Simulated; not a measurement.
System: GdZn, 2 atoms in the cell.

The calculation used a development build, LDA with spin–orbit coupling, plane waves, PAW datasets (generated hard set).

Cutoff 700 eV; k-mesh 6×6×6 Γ-centred; Fermi–Dirac smearing of 0.1 eV; starting moments Gd1 7 μB along [1, 0, 0].

```
Gd Zn
1.0
     3.60000    0.00000    0.00000
     0.00000    3.60000    0.00000
     0.00000    0.00000    3.78000
Gd Zn
1 1
Direct
  0.00000 0.00000 0.00000
  0.50000 0.50000 0.50000
```

(1) Is the cell under compression or tension, and by how much?

Answers

(1) The pressure is -7.07 GPa, so at these settings the cell is stretched and would shrink.

The stress includes the program's correction for the finite plane-wave basis.

The cell is a model and need not be the structure known for this compound. The k-mesh is modest, so these values aren't fully converged in k. With an open f shell the self-consistent state may not be the lowest one. Potentials made with PBE were used with another functional.
